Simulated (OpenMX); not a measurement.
# CrN in OpenMX: notebook

The runs below take CrN through single point, with PBE+U.

Program: OpenMX 3.8.5. These are calculated values, not measurements. Logs are shortened: lines on timing, memory, paths and dates and some standing lists are left out, and cuts for length are marked.

**1. The sheet as given**

The cell holds a sheet with vacuum, 2 atoms: a = 2.724 Å, b = 2.724 Å, c = 23.800 Å, α = 90.00°, β = 90.00°, γ = 90.00°.

The cell was built by a generator and needn't be a form met in nature.

**2. Single point, PBE+U, collinear spin, ferromagnetic start**

File CrN.dat:

```
System.CurrrentDirectory             ./
System.Name                          CrN
DATA.PATH                            ./DFT_DATA13
level.of.stdout                      1
level.of.fileout                     1
Species.Number                       2
<Definition.of.Atomic.Species
  Cr  Cr6.0-s3p2d2           Cr_PBE13
  N   N6.0-s2p2d1            N_PBE13
Definition.of.Atomic.Species>

<Hubbard.U.values
  Cr  1s 0.0 2s 0.0 3s 0.0 1p 0.0 2p 0.0 1d 0.0 2d 0.0
  N   1s 0.0 2s 0.0 1p 0.0 2p 0.0 1d 0.0
Hubbard.U.values>

Atoms.Number                         2
Atoms.SpeciesAndCoordinates.Unit     FRAC
<Atoms.SpeciesAndCoordinates
    1  Cr    0.5000000000    0.5000000000    0.2941200000   8.500  5.500  off
    2  N     0.0000000000    0.0000000000    0.2941200000   2.500  2.500  off
Atoms.SpeciesAndCoordinates>

Atoms.UnitVectors.Unit               Ang
<Atoms.UnitVectors
     2.7241200000    0.0000000000    0.0000000000
     0.0000000000    2.7241200000    0.0000000000
     0.0000000000    0.0000000000   23.8000000000
Atoms.UnitVectors>

scf.XcType                           GGA-PBE
scf.SpinPolarization                 on
scf.Hubbard.U                        on
scf.Hubbard.Occupation               dual
scf.ElectronicTemperature            580.226
scf.energycutoff                     400.0
scf.maxIter                          120
scf.EigenvalueSolver                 band
scf.Kgrid                            7 7 1
scf.Mixing.Type                      rmm-diis
scf.Init.Mixing.Weight               0.01
scf.Min.Mixing.Weight                0.001
scf.Max.Mixing.Weight                0.2
scf.Mixing.History                   8
scf.Mixing.StartPulay                20
scf.criterion                        1.0e-7
MD.Type                              nomd
```

Potentials or basis: OpenMX 2013 PBE set, Cr6.0-s3p2d2, N6.0-s2p2d1, grid cutoff 400 Ry.

Command:

```sh
$ openmx CrN.dat -nt 1 > CrN.std
```

CrN.out:

```text
Required cutoff energy (Ryd) for 3D-grids = 400.0000
      Used cutoff energy (Ryd) for 3D-grids = 381.3727, 381.3727, 404.6999
  Num. of grids of a-, b-, and c-axes = 32, 32, 288

  Num.Grid1.    32
  Num.Grid2.    32
  Num.Grid3.   288

  Cell_Volume =   1191.861891357570 (Bohr^3)
  GridVol     =      0.004041415376 (Bohr^3)
  Cell vectors (bohr) of the grid cell (gtv)
    gtv_a =  0.160870011250,  0.000000000000,  0.000000000000
    gtv_b =  0.000000000000,  0.160870011250,  0.000000000000
    gtv_c =  0.000000000000,  0.000000000000,  0.156164856001
    |gtv_a| =  0.160870011250
    |gtv_b| =  0.160870011250
    |gtv_c| =  0.156164856001

***********************************************************

***********************************************************
                  SCF history at MD= 1
***********************************************************

   SCF=   1  NormRD=  1.000000000000  Uele= -21.148018483123
   SCF=   2  NormRD=  2.293553270408  Uele= -21.145473685553
   SCF=   3  NormRD=  2.281985763680  Uele= -20.911110056440
   SCF=   4  NormRD=  1.248948422130  Uele= -20.490731524574
   SCF=   5  NormRD=  0.793992534469  Uele= -20.158635249007
   SCF=   6  NormRD=  0.486837321185  Uele= -19.969764218540
   SCF=   7  NormRD=  0.312096551783  Uele= -19.852048301554
   SCF=   8  NormRD=  0.204947287905  Uele= -19.778038019503
   SCF=   9  NormRD=  0.138663563162  Uele= -19.730200954008
   SCF=  10  NormRD=  0.096438730107  Uele= -19.698509783850
[... 10 lines left out ...]
   SCF=  21  NormRD=  0.004532394657  Uele= -19.623293548587
   SCF=  22  NormRD=  0.000351038175  Uele= -19.624557385429
   SCF=  23  NormRD=  0.000234190045  Uele= -19.625529823206
   SCF=  24  NormRD=  0.000108278677  Uele= -19.624625167065
   SCF=  25  NormRD=  0.000019424791  Uele= -19.624939374309
   SCF=  26  NormRD=  0.000021357066  Uele= -19.624920927680
   SCF=  27  NormRD=  0.000004624399  Uele= -19.624934535039
   SCF=  28  NormRD=  0.000000668336  Uele= -19.624927975589
   SCF=  29  NormRD=  0.000000032101  Uele= -19.624928637785
   SCF=  30  NormRD=  0.000000005151  Uele= -19.624928674558

***********************************************************
        Total energy (Hartree) at MD = 1
***********************************************************

  Uele.        -19.624928674558

  Ukin.         47.642913425382
  UH0.        -516.748891430077
  UH1.           0.026223747082
  Una.         -46.711672825974
  Unl.          -5.374978918169
  Uxc0.         -7.989963193268
  Uxc1.         -6.150440901973
  Ucore.       437.664344534549
  Uhub.          0.000000000000
  Ucs.           0.000000000000
  Uzs.           0.000000000000
  Uzo.           0.000000000000
  Uef.           0.000000000000
  UvdW           0.000000000000
  Utot.        -97.642465562449

  Note:
[... 19 lines left out ...]
  (see also PRB 72, 045121(2005) for the energy contributions)

  Chemical potential (Hartree)      -0.120558160122

***********************************************************
           Eigenvalues (Hartree) of SCF KS-eq.
***********************************************************

   Chemical Potential (Hatree) =  -0.12055816012191
   Number of States            =  18.99999999999991
   Eigenvalues
              Up-spin           Down-spin

   kloop=0
   k1=  -0.42857 k2=  -0.42857 k3=   0.00000

    1   -2.82408770160070  -2.72230681121865
    2   -1.77894342828624  -1.68971652722679
    3   -1.77891946509672  -1.68966930258569
    4   -1.77106097559971  -1.64716569872035
    5   -0.67856205640980  -0.68147849575263
    6   -0.31592169194367  -0.30723244682679
[... 35 lines left out ...]
   18    0.47988246785959   0.51458183779787
   19    0.59893146518453   0.64952253750661
   [... 13 higher levels ...]

   [... 22 further k-points ...]

   kloop=24
   k1=   0.00000 k2=  -0.00000 k3=   0.00000
[... 144 lines left out ...]
  dxz         0   0.0000 -0.0000 -0.0000 -0.0000  0.2473 -0.9678  0.0000 -0.0000
  dyz         0   0.0000 -0.0000 -0.0000 -0.0000 -0.9678 -0.2473  0.0000 -0.0000
  d3z^2-r^2   1   0.0000 -0.0141 -0.0000 -0.0000 -0.0000 -0.0000  0.0572  0.0000
  dx^2-y^2    1  -0.0000 -0.0000  0.0000  0.0617 -0.0000 -0.0000  0.0000  0.0000
  dxy         1  -0.0000 -0.0000 -0.0276 -0.0000  0.0000 -0.0000 -0.0000  0.0000
  dxz         1   0.0000 -0.0000 -0.0000  0.0000  0.0118 -0.0461  0.0000 -0.0000
  dyz         1   0.0000  0.0000  0.0000  0.0000 -0.0461 -0.0118  0.0000 -0.0000

                   17      18      19
  Individual      0.9986  0.9994  1.0064

  s           0   0.0000  0.0001  0.9948
  s           1   0.0000  0.0000  0.0949
  s           2   0.0000  0.0000  0.0225
  px          0  -0.9948 -0.0000  0.0000
  py          0   0.0109  0.0000  0.0000
  pz          0   0.0000 -0.9995  0.0001
  px          1  -0.1017 -0.0000  0.0000
  py          1   0.0011  0.0000  0.0000
  pz          1   0.0000 -0.0317  0.0000
  d3z^2-r^2   0  -0.0000 -0.0000 -0.0269
  dx^2-y^2    0   0.0000 -0.0000 -0.0000
  dxy         0   0.0000  0.0000  0.0000
  dxz         0   0.0000  0.0000  0.0000
  dyz         0  -0.0000  0.0000  0.0000
  d3z^2-r^2   1  -0.0000 -0.0000 -0.0145
  dx^2-y^2    1  -0.0000 -0.0000 -0.0000
[... 40 lines left out ...]
  px          1   0.9946 -0.0312  0.0000  0.0000 -0.0000 -0.0000 -0.0000  0.0050
  py          1  -0.0312 -0.9946  0.0000 -0.0000 -0.0000  0.0000  0.0000 -0.0986
  pz          1  -0.0000 -0.0000 -0.0000 -0.0000  0.0000 -0.0000 -0.0000 -0.0000
  d3z^2-r^2   0  -0.0000  0.0000  0.0000  0.0000 -0.5902 -0.0000 -0.0000 -0.0000
  dx^2-y^2    0   0.0000 -0.0000  0.0000 -0.0000 -0.0000  0.9804  0.0000  0.0000
  dxy         0  -0.0000 -0.0000  0.0000 -0.0000  0.0000  0.0000 -0.9990 -0.0000
  dxz         0  -0.0000  0.0000  0.9307  0.1760  0.0000 -0.0000  0.0000 -0.0000
  dyz         0   0.0000  0.0000  0.1760 -0.9307 -0.0000 -0.0000  0.0000  0.0000
  d3z^2-r^2   1  -0.0000  0.0000  0.0000 -0.0000  0.0236 -0.0000 -0.0000  0.0000
  dx^2-y^2    1   0.0000 -0.0000  0.0000 -0.0000  0.0000 -0.1969 -0.0000  0.0000
  dxy         1  -0.0000 -0.0000  0.0000 -0.0000 -0.0000 -0.0000  0.0444 -0.0000
  dxz         1  -0.0000  0.0000 -0.3149 -0.0596 -0.0000  0.0000 -0.0000  0.0000
  dyz         1   0.0000  0.0000 -0.0596  0.3149  0.0000 -0.0000 -0.0000 -0.0000

                   17      18      19
  Individual      0.9984  0.9991  1.0052

  s           0   0.0000  0.0001  0.9964
  s           1   0.0000  0.0000  0.0732
  s           2   0.0000  0.0000  0.0250
  px          0  -0.9938 -0.0000  0.0000
  py          0  -0.0501  0.0000  0.0000
  pz          0   0.0000 -0.9996  0.0001
  px          1  -0.0986 -0.0000  0.0000
  py          1  -0.0050  0.0000  0.0000
  pz          1   0.0000 -0.0286  0.0000
  d3z^2-r^2   0   0.0000 -0.0000  0.0320
  dx^2-y^2    0  -0.0000 -0.0000 -0.0000
  dxy         0  -0.0000  0.0000  0.0000
  dxz         0   0.0000  0.0000 -0.0000
  dyz         0   0.0000  0.0000  0.0000
  d3z^2-r^2   1  -0.0000 -0.0000 -0.0160
  dx^2-y^2    1  -0.0000 -0.0000 -0.0000
  dxy         1  -0.0000  0.0000  0.0000
  dxz         1  -0.0000 -0.0000  0.0000
  dyz         1  -0.0000 -0.0000  0.0000

    2    N

     spin= 0

  Sum =  2.747927535007

                    1       2       3       4       5       6       7       8
  Individual     -0.0078 -0.0059 -0.0059  0.0019  0.0036  0.0063  0.0063  0.0090

  s           0  -0.0000  0.0000 -0.0000  0.0142  0.0000 -0.0000  0.0000  0.0020
  s           1  -0.0000 -0.0000  0.0000 -0.1901 -0.0000 -0.0000  0.0000  0.9818
  px          0   0.0000 -0.0008  0.0087  0.0000  0.0000  0.0000  0.0000 -0.0000
  py          0  -0.0000 -0.0087 -0.0008  0.0000  0.0000 -0.0000  0.0000 -0.0000
  pz          0  -0.1515  0.0000  0.0000 -0.0000  0.0000 -0.0000 -0.0000 -0.0000
  px          1  -0.0000 -0.0921  0.9957  0.0000  0.0000  0.0000  0.0000  0.0000
  py          1  -0.0000 -0.9957 -0.0921  0.0000  0.0000 -0.0000  0.0000 -0.0000
  pz          1  -0.9885  0.0000  0.0000  0.0000  0.0000 -0.0000 -0.0000 -0.0000
  d3z^2-r^2   0  -0.0000  0.0000 -0.0000  0.9817 -0.0000 -0.0000  0.0000  0.1901
  dx^2-y^2    0   0.0000  0.0000 -0.0000  0.0000  0.0000  0.0000 -0.0000 -0.0000
  dxy         0  -0.0000 -0.0000 -0.0000 -0.0000 -1.0000 -0.0000  0.0000 -0.0000
  dxz         0  -0.0000  0.0000 -0.0000  0.0000 -0.0000  0.9811  0.1936  0.0000
  dyz         0   0.0000  0.0000  0.0000 -0.0000  0.0000 -0.1936  0.9811 -0.0000

                    9      10      11      12      13
  Individual      0.0119  0.5850  0.6472  0.6472  0.8493

  s           0  -0.0000  0.0000 -0.0000 -0.0000  0.9999
  s           1   0.0000 -0.0000  0.0000  0.0000  0.0007
  px          0  -0.0000  0.0000  0.9956  0.0928  0.0000
  py          0  -0.0000 -0.0000 -0.0928  0.9956  0.0000
  pz          0  -0.0000 -0.9885  0.0000 -0.0000  0.0000
  px          1   0.0000  0.0000 -0.0087 -0.0008  0.0000
  py          1  -0.0000 -0.0000  0.0008 -0.0087 -0.0000
  pz          1  -0.0000  0.1515 -0.0000  0.0000 -0.0000
  d3z^2-r^2   0  -0.0000 -0.0000  0.0000  0.0000 -0.0143
  dx^2-y^2    0   1.0000  0.0000  0.0000  0.0000  0.0000
  dxy         0   0.0000  0.0000 -0.0000  0.0000  0.0000
  dxz         0  -0.0000  0.0000 -0.0000 -0.0000  0.0000
  dyz         0   0.0000  0.0000  0.0000 -0.0000 -0.0000

     spin= 1

  Sum =  2.978731919737

                    1       2       3       4       5       6       7       8
  Individual     -0.0080 -0.0080 -0.0041  0.0002  0.0020  0.0020  0.0034  0.0043

  s           0   0.0000 -0.0000 -0.0000 -0.0101 -0.0000 -0.0000 -0.0000  0.0002
  s           1  -0.0000  0.0000 -0.0000 -0.3070  0.0000 -0.0000  0.0000 -0.9517
  px          0  -0.0009  0.0070  0.0000  0.0000  0.0000  0.0000 -0.0000  0.0000
  py          0   0.0070  0.0009  0.0000  0.0000  0.0000 -0.0000 -0.0000  0.0000
  pz          0   0.0000  0.0000 -0.1308  0.0000 -0.0000 -0.0000 -0.0000  0.0000
  px          1  -0.1249  0.9921  0.0000 -0.0000  0.0000  0.0000 -0.0000  0.0000
  py          1   0.9921  0.1249  0.0000  0.0000  0.0000 -0.0000 -0.0000  0.0000
  pz          1   0.0000  0.0000 -0.9914  0.0000 -0.0000 -0.0000 -0.0000  0.0000
  d3z^2-r^2   0   0.0000 -0.0000 -0.0000 -0.9516 -0.0000  0.0000 -0.0000  0.3070
  dx^2-y^2    0   0.0000 -0.0000 -0.0000 -0.0000 -0.0000  0.0000 -0.0000  0.0000
  dxy         0   0.0000  0.0000 -0.0000 -0.0000  0.0000  0.0000  1.0000  0.0000
  dxz         0   0.0000 -0.0000 -0.0000 -0.0000  0.9860  0.1665 -0.0000  0.0000
  dyz         0  -0.0000 -0.0000  0.0000  0.0000  0.1665 -0.9860  0.0000  0.0000

                    9      10      11      12      13
  Individual      0.0101  0.6866  0.6866  0.7348  0.8689

  s           0   0.0000 -0.0000 -0.0000  0.0000  0.9999
  s           1  -0.0000  0.0000  0.0000 -0.0000 -0.0029
  px          0   0.0000  0.9357  0.3527 -0.0000  0.0000
  py          0   0.0000  0.3527 -0.9357 -0.0000  0.0000
  pz          0   0.0000 -0.0000 -0.0000 -0.9914  0.0000
  px          1  -0.0000 -0.0066 -0.0025  0.0000 -0.0000
  py          1   0.0000 -0.0025  0.0066 -0.0000 -0.0000
  pz          1   0.0000  0.0000  0.0000  0.1308 -0.0000
  d3z^2-r^2   0   0.0000  0.0000  0.0000 -0.0000 -0.0097
  dx^2-y^2    0  -1.0000  0.0000  0.0000  0.0000  0.0000
  dxy         0  -0.0000  0.0000 -0.0000  0.0000  0.0000
  dxz         0  -0.0000 -0.0000 -0.0000 -0.0000 -0.0000
  dyz         0  -0.0000 -0.0000  0.0000  0.0000 -0.0000

***********************************************************
       xyz-coordinates (Ang) and forces (Hartree/Bohr)
***********************************************************

<coordinates.forces
  2
    1    Cr     1.36206   1.36206   7.00006   0.000000000375  0.000000000000 -0.000202485830
    2     N     0.00000   0.00000   7.00006  -0.000000000372 -0.000000000000  0.000042840227
coordinates.forces>

***********************************************************
       Fractional coordinates of the final structure
***********************************************************

     1     Cr     0.50000000000000   0.50000000000000   0.29412000000000
     2      N     0.00000000000000   0.00000000000000   0.29412000000000
```

It took 37 s on 1 thread of Arm Neoverse V2, shared host; peak memory 0.43 GiB.

Results:

| Item | Value |
| --- | --- |
| Free energy | -2656.9980 eV |
| Largest force | 0.010 eV/Å |
| Band gap on the k mesh | none (metal or under the smearing width) |
| Net moment | 2.64 μB per cell |
| Site moments | Cr +2.87; N -0.23 μB |
| Mulliken charges | Cr +0.73; N -0.73 e |

Forces on the atoms (eV/Å):
```
Cr   0.000  0.000 -0.010
N    0.000  0.000  0.002
```

Levels at points of the mesh, in eV from the Fermi level:
Spin up:
| k point | band 9 | band 10 | band 11 | band 12 | band 13 | band 14 |
| --- | --- | --- | --- | --- | --- | --- |
| (0.00, 0.00, 0.00) | -1.78 | -1.78 | -1.28 | -1.28 | -1.16 | 5.13 |
Spin down:
| k point | band 4 | band 5 | band 6 | band 7 | band 8 | band 9 | band 10 | band 11 | band 12 | band 13 |
| --- | --- | --- | --- | --- | --- | --- | --- | --- | --- | --- |
| (0.00, 0.00, 0.00) | -41.59 | -16.56 | -4.41 | -2.13 | -1.86 | -1.86 | 0.16 | 0.64 | 1.46 | 1.46 |

Caveat: no basis functions reach into the vacuum, so the work function isn't listed; Mulliken charges move with the basis; the basis of atomic orbitals isn't converged, which shifts pressures, moduli and gaps; only a ferromagnetic start was run, and an antiferromagnetic order may lie lower in energy. The state reached can hang on the start; a lower one may exist.

[end of part 1 of 2]
